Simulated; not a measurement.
Computed with an electronic-structure code, DFT PBE, scalar-relativistic, plane waves, PAW. All cells share a 420 eV cutoff and Γ-centred k meshes spaced at most about 0.3 Å⁻¹ (about 0.25 or finer for metals, 2π included). No spin polarisation.

All energies are static (0 K, no zero-point motion).

Two relaxed structures of Si5P3:

A.

```cif
data_structure
_symmetry_space_group_name_H-M 'P-43m'
_symmetry_Int_Tables_number 215
_cell_length_a 5.3558
_cell_length_b 5.3558
_cell_length_c 5.3558
_cell_angle_alpha 90.000
_cell_angle_beta 90.000
_cell_angle_gamma 90.000
_cell_volume 153.63
loop_
_atom_site_label
_atom_site_type_symbol
_atom_site_symmetry_multiplicity
_atom_site_Wyckoff_symbol
_atom_site_fract_x
_atom_site_fract_y
_atom_site_fract_z
_atom_site_occupancy
Si1 Si 1 a 0.00000 0.00000 0.00000 1
Si2 Si 4 e 0.74661 0.25339 0.74661 1
P1 P 3 c 0.50000 0.50000 0.00000 1
```

B.

```cif
data_structure
_symmetry_space_group_name_H-M 'P-3m1'
_symmetry_Int_Tables_number 164
_cell_length_a 3.6219
_cell_length_b 3.6219
_cell_length_c 31.7572
_cell_angle_alpha 90.000
_cell_angle_beta 90.000
_cell_angle_gamma 120.000
_cell_volume 360.78
loop_
_atom_site_label
_atom_site_type_symbol
_atom_site_symmetry_multiplicity
_atom_site_Wyckoff_symbol
_atom_site_fract_x
_atom_site_fract_y
_atom_site_fract_z
_atom_site_occupancy
Si1 Si 2 c 0.00000 0.00000 0.96310 1
Si2 Si 2 d 0.66667 0.33333 0.22702 1
Si3 Si 2 d 0.66667 0.33333 0.30102 1
Si4 Si 2 d 0.33333 0.66667 0.40395 1
Si5 Si 2 d 0.33333 0.66667 0.32951 1
P1 P 2 d 0.66667 0.33333 0.93245 1
P2 P 2 c 0.00000 0.00000 0.19614 1
P3 P 2 d 0.66667 0.33333 0.43497 1
```

Task: Which would you expect to be lower, and how large is the difference?

Result: B is lower, by 219 meV/atom. A has Si and P ordered on diamond sites, space group P-43m (No. 215), 19.2 Å³/atom and no gap on its mesh; B has space group P-3m1 (No. 164), 22.5 Å³/atom and a gap of 0.61 eV. Counting P atoms around Si (those within 1.25 times the shortest such distance or 1.15 times the sum of covalent radii, 1.27 where that leaves under three; the shortest distance is added where it exceeds 1.18 times the sum of covalent radii; a slash parts the counts of unlike sites), A has Si 3/12 from 3.8 Å and B has Si 3/4 from 3.9 Å/3+3 from 3.9 Å. A holds Si–Si units of three or more atoms (shortest 2.35 Å); B holds Si–Si nets (shortest 2.28 Å). Both come from invented guesses.

No dispersion correction is applied, so the spacing and binding between layers, chains or molecules are poorly described (P-3m1), and this can change margins and order among such cells. Kohn–Sham gaps at this level usually fall short of measured ones. In P-43m an odd number of electrons in the primitive cell allows no gap without spin; a larger cell or a magnetic state could open one. Cells relaxed within their symmetry can be saddle points.
